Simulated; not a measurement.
CaO in the CsCl structure, relaxed with r2SCAN: it is cubic, Pm-3m (No. 221); a = 2.903 Å in the conventional setting, 12.24 Å³ an atom. Around Ca lie 8 O at 2.51 Å; around O lie 8 Ca at 2.51 Å. The primitive cell holds 2 atoms in 24.47 Å³. Note: simulated data, non-magnetic, for a generated structure that need not be the stable one.

Computed values: HSE06 (6×6×6) gives a least gap of 4.48 eV and a least direct gap of 4.82 eV. r2SCAN's ε∞ is 4.13. On the PBEsol cell (Ω = 24.09 Å³ for two atoms) PBEsol gives ω_TO = 135.9 cm⁻¹, Z* = ±2.554 and ε∞ = 4.577.

(1) At what wavelength does absorption set in by HSE06, excitons left aside?

(2) What refractive index and reflectivity at normal incidence follow, below the gap and above the phonons?

(3) Work out the longitudinal frequency.

(4) What static dielectric constant follows from Lyddane-Sachs-Teller, and how strong is the polar coupling 1/ε∞ − 1/ε⁰?

Answers

(1) λ = 1239.84 eV nm/E: 277 nm for the least gap, where it needs phonons and is weak, and 257 nm for direct transitions. That lies in the ultraviolet, so by this gap the crystal is transparent to visible light.

(2) n = √4.13 = 2.032; R = ((n − 1)/(n + 1))² = (1.032/3.032)² = 11.6 % a face.

(3) ω_LO² − ω_TO² = 4π Z*² e²/(ε∞ μ Ω), with μ = 40.08×16.00/56.08 = 11.435 u and e² = 14.400 eV Å; √(eV/(u Å²)) is 521.47 cm⁻¹. That gives 2.55e+05 cm⁻², so ω_LO = √(135.9² + 2.55e+05) = 522.5 cm⁻¹; the program prints 522.5.

(4) ε⁰ = ε∞ (ω_LO/ω_TO)² = 4.577 × (522.5/135.9)² = 67.67 (the run: 67.68). 1/ε∞ − 1/ε⁰ = 0.2185 − 0.0148 = 0.2037, the factor that enters the Fröhlich constant.

The meshes of the hybrids are coarse, so their gaps aren't converged to the digits shown.

Timing: 8 timed runs behind this needed 0.66 to 17 s of wall time each (median 3.4 s), on 2 threads of Arm Neoverse V1. For example: PBE band structure (2 atoms), 0.84 s; PBE relaxation (2 atoms), 2.4 s; PBEsol relaxation (2 atoms), 2.7 s; r2SCAN relaxation (2 atoms), 4 s; PBEsol phonon run, 8.9 s; HSE06 single point (2 atoms), 17 s. The times give a sense of scale, and aren't a controlled comparison. The hosts were shared, so the times are rough. The program was a development build.
